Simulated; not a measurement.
input.yaml

```yaml
crystal:
  lattice:
    - [-1.3925877705, 1.3925877705, 1.3925877705]
    - [1.3925877705, -1.3925877705, 1.3925877705]
    - [1.3925877705, 1.3925877705, -1.3925877705]
  atoms:
    - { symbol: Mn, position: [0.0, 0.0, 0.0] }
hamiltonian:
  xc: pbe
  pseudopotentials:
    kind: paw_fr
    paw:
      Mn: "pseudopotentials/Mn.paw"
basis:
  ecutwfc: 420
  fft_grid_basis: typed
kpoints:
  mp_grid: { grid: [16, 16, 16], shift: [0, 0, 0] }
magnetization:
  noncollinear: true
  spin_orbit: true
scf:
  occupations: { method: fermi_dirac, width: 0.1 }
```

and its output:

```
Engine: dft, x86_64-unknown-linux-gnu
Pseudopotentials: kind: paw_fr
Pseudopotential: Mn, paw_fr, valence charge 15, recommended cutoff 420 eV (normal) 
Functional definition: PBE
  parameter kappa = 0.804
  parameter beta = 0.06672455060314922
  exchange = pbe_x(kappa = kappa, mu = beta*pi^2/3)
  correlation = pbe_c(beta = beta)
non-collinear run that drives no moment, with spin-orbit: no starting moment large enough to seed its density (crystal.atoms[].spin), no starting occupations that ask for one, no magnetisation constraint and no magnetic field, so the semilocal B_xc is pinned to zero
Crystal: 1 atoms, lattice volume = 10.803 Å³
Basis set: ecut = 420 eV, 201 PW (Γ)
Bands: 24, of which v1, the nominal top of the filled ones, is band 15 counted from 1 (14 counted from 0)
Symmetry: 48 space group operations + 48 with time reversal
Magnetic group: BNS 229.141 (UNI 1643), of the structure as read, at distance tolerance 2.2e-5 Å
k-points: 145 of 4096
Projection manifold: j_resolved (fully-relativistic pseudo-atomic orbitals)
Non-local potential: Mn, projectors of the file, l = 0: 3, l = 1: 4, l = 2: 6, l = 3: 2
PAW form: soft (Blöchl's): semilocal exchange-correlation on the pseudo side does not see the compensation charge
PAW one-centre angular grid: Mn, 590 points (default); XC on 64 Gauss nodes
Initial density: superposition of atomic densities (chi_scale 0.1, normalization cell)
Initial wavefunctions: pseudopotential atomic-orbital guess
Functional: x = pbe(κ = 0.804, μ = 0.2195149727645171), c = pbe(β = 0.06672455060314922)
SCF iter   1: F=—  HF=-3899.221910 eV  |F-HF|=—  |Δ(HF+E_count)|=         —  Δρ=1.35e-1  dr2=1.27e0  dr2_m=0.00e0 (ungated)  ethr=3.10e-3  |M|=0.00e0 ∫|m|=0.00e0 μB  |m|>n=0.0e0 m-floor=0.0e0 τ_xc=0.0e0  β_m=0.30  ⟨swp⟩=6.5  Hψ=9015  notcnv=0  defer=18
SCF iter   2: F=—  HF=-3898.887510 eV  |F-HF|=—  |Δ(HF+E_count)|=   3.34e-1  Δρ=3.30e-2  dr2=2.12e-2  dr2_m=0.00e0 (ungated)  ethr=3.10e-3  |M|=0.00e0 ∫|m|=0.00e0 μB  |m|>n=0.0e0 m-floor=0.0e0 τ_xc=0.0e0  β_m=0.30  ⟨swp⟩=3.5  Hψ=4068  notcnv=0  defer=146
SCF iter   3: F=—  HF=-3898.877075 eV  |F-HF|=—  |Δ(HF+E_count)|=   1.04e-2  Δρ=2.26e-2  dr2=1.03e-2  dr2_m=0.00e0 (ungated)  ethr=1.41e-4  |M|=0.00e0 ∫|m|=0.00e0 μB  |m|>n=0.0e0 m-floor=0.0e0 τ_xc=0.0e0  β_m=0.60  ⟨swp⟩=2.0  Hψ=2165  notcnv=0  defer=146
SCF iter   4: F=—  HF=-3898.871389 eV  |F-HF|=—  |Δ(HF+E_count)|=   5.69e-3  Δρ=2.44e-3  dr2=3.75e-4  dr2_m=0.00e0 (ungated)  ethr=6.89e-5  |M|=0.00e0 ∫|m|=0.00e0 μB  |m|>n=0.0e0 m-floor=0.0e0 τ_xc=0.0e0  β_m=0.80  ⟨swp⟩=2.1  Hψ=2768  notcnv=0  defer=146
SCF iter   5: F=—  HF=-3898.871397 eV  |F-HF|=—  |Δ(HF+E_count)|=   8.01e-6  Δρ=3.55e-4  dr2=8.42e-6  dr2_m=0.00e0 (ungated)  ethr=2.50e-6  |M|=0.00e0 ∫|m|=0.00e0 μB  |m|>n=0.0e0 m-floor=0.0e0 τ_xc=0.0e0  β_m=0.88  ⟨swp⟩=1.4  Hψ=1864  notcnv=0  defer=146
SCF iter   6: F=—  HF=-3898.871395 eV  |F-HF|=—  |Δ(HF+E_count)|=   2.03e-6  Δρ=1.47e-5  dr2=1.50e-8  dr2_m=0.00e0 (ungated)  ethr=6.67e-10  |M|=0.00e0 ∫|m|=0.00e0 μB  |m|>n=0.0e0 m-floor=0.0e0 τ_xc=0.0e0  β_m=0.89  ⟨swp⟩=2.2  Hψ=5529  notcnv=0
SCF iter   7: F=-3898.871395 eV  HF=-3898.871395 eV  |F-HF|=2.41e-11  |Δ(HF+E_count)|=   3.49e-9  Δρ=6.76e-7  dr2=3.28e-11  dr2_m=0.00e0 (ungated)  ethr=1.00e-10  |M|=0.00e0 ∫|m|=0.00e0 μB  |m|>n=0.0e0 m-floor=0.0e0 τ_xc=0.0e0  ⟨swp⟩=1.1  Hψ=4791  notcnv=0
SCF 1 converged in 7 iterations: F = -3898.871395 eV  dr2 = 3.28e-11
SCF converged after 7 iterations
Magnetization: |M| = 0.0000 μB,  M = (+0.0000, +0.0000, +0.0000) μB
Absolute magnetization: 0.0000 μB (∫|m|)
  site 0: m = (+0.0000, +0.0000, +0.0000) μB, |m| = 0.0000 μB  (R = 0.99 Å)
Free energy (F): -3898.871395 eV
Harris-Foulkes:  -3898.871395 eV  (|F-HF|=2.41e-11)
Internal energy: -3898.801295 eV  (E = F + TS)
E sigma→0 (E₀):  -3898.836345 eV
Entropy (-TS):   -0.070100 eV (-70.100 meV/atom)
Fermi energy:    20.547623 eV
--- Per-component energies (eV) ---
  E_band       = -159.265512
  E_kinetic    = 308.039782
  E_local      = -1566.169020  (includes V_loc(G=0)·N_el)
  E_nonlocal   = 236.411323
  E_hartree    = 651.601751
  E_xc         = -115.742711
  E_vxc        = -148.329459  (∫ρ·V_xc dr)
  E_paw        = -1296.230931  (= ΣΔE_a)
  E_vpaw       = -292.421332  (= ΣTr[D̂ρ^β])
  E_aug_tail   = -0.000008  (compensation charges beyond the density's cutoff)
  E_ewald      = -2116.711480
  E_smearing   = -0.070100  (= −TS)
  E_closure    = 0.000000  (closes the sum)
  Σ components = -3898.871395   (vs F -3898.871395, Δ=0.00e0)
```

The run behind this took 8.7 s on one thread (processor not recorded). The program was a development build.
